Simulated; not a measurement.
Theory: DFT PBE, scalar-relativistic, plane waves, PAW. Settings: cutoff 420 eV, Γ-centred meshes spaced at most about 0.3 Å⁻¹, and about 0.25 Å⁻¹ or finer for metals (2π included), Gaussian smearing. No spin polarisation.

These are static total energies at zero pressure.

Compare these two cells of Ga2P, each relaxed at this level.

A.

```yaml
crystal:
  lattice:
    - [3.71500, 0.00000, 0.00000]
    - [0.00000, 3.71500, 0.00000]
    - [0.00000, 0.00000, 7.86841]
  atoms:
    - { symbol: Ga, position: [0.50000, 0.50000, 0.00000] }
    - { symbol: Ga, position: [0.00000, 0.00000, 0.00000] }
    - { symbol: Ga, position: [0.50000, 0.00000, 0.36230] }
    - { symbol: Ga, position: [0.00000, 0.50000, 0.63770] }
    - { symbol: P, position: [0.50000, 0.00000, 0.68278] }
    - { symbol: P, position: [0.00000, 0.50000, 0.31722] }
```

B.

```yaml
crystal:
  lattice:
    - [4.68238, 0.00000, 0.00000]
    - [-2.34119, 4.05506, 0.00000]
    - [0.00000, 0.00000, 5.55539]
  atoms:
    - { symbol: Ga, position: [0.00000, 0.00000, 0.50000] }
    - { symbol: Ga, position: [0.00000, 0.00000, 0.00000] }
    - { symbol: Ga, position: [0.66667, 0.33333, 0.25000] }
    - { symbol: Ga, position: [0.33333, 0.66667, 0.75000] }
    - { symbol: P, position: [0.66667, 0.33333, 0.75000] }
    - { symbol: P, position: [0.33333, 0.66667, 0.25000] }
```

Question: Which form is favoured at zero pressure, and by what margin per atom?

Answer: A is lower, by 66 meV/atom. A has space group P4/nmm (No. 129), 18.1 Å³/atom and no gap on its mesh; B has the Ni2In type, space group P6_3/mmc (No. 194), 17.6 Å³/atom and no gap. Counting P atoms around Ga (those within 1.25 times the shortest such distance or 1.15 times the sum of covalent radii; the shortest distance is added where it is long for a bond; a slash parts the counts of unlike sites), A has Ga 4 from 3.1 Å/5 and B has Ga 5 from 2.7 Å/6 from 3.0 Å. Even the lower one lies +0.05 eV/atom against the reference forms of the elements (uncorrected), so neither is stable at this level. In A, Ga on a site of symmetry -4m2 is surrounded by 4 Ga at 2.63 Å and 4 P at 3.11 Å; Ga on a site of symmetry 4mm has 5 P at 2.52–2.65 Å; P is surrounded by 5 Ga at 2.52–2.65 Å and 4 Ga at 3.11 Å. In B, Ga on a site of symmetry -3m has 2 Ga at 2.78 Å, 6 Ga at 3.04 Å and 6 P at 3.04 Å; Ga on a site of symmetry -6m2 has 5 P at 2.70–2.78 Å and 6 Ga at 3.04 Å; P has 5 Ga at 2.70–2.78 Å and 6 Ga at 3.04 Å. Both come from invented guesses. The lowest form computed isn't among them: it has space group P-4m2 (No. 115), 20.1 Å³/atom and lies 6 meV/atom below the best shown.

Cells relaxed within their symmetry can be saddle points. Some types were kept out of the candidates beforehand, so the set may lack a known form.

The tetragonal form wins although it is the less dense of the two, so close packing alone does not decide the order. Its advantage probably lies in shorter, more localised contacts: a gallium net with Ga–Ga distances of 2.63 Å and Ga–P contacts from 2.52 Å, where the Ni2In type spreads its bonding over many longer ones. Phosphorus can take up only part of gallium's valence electrons at this composition, and the remainder is left for Ga–Ga bonding, in keeping with the absence of a gap in both cells. Even so, the Ga–P contacts are stretched compared with those in tetrahedral GaP, which suggests that neither structure suits the directional sp bonding of these elements well. The still lower energy of a more open cell points the same way.

The smaller volume of the Ni2In type means that compression should initially narrow its deficit. Decomposition into GaP and gallium is a stricter test than the elements alone, since GaP is a strongly bound compound, and would make the case against Ga2P stronger.
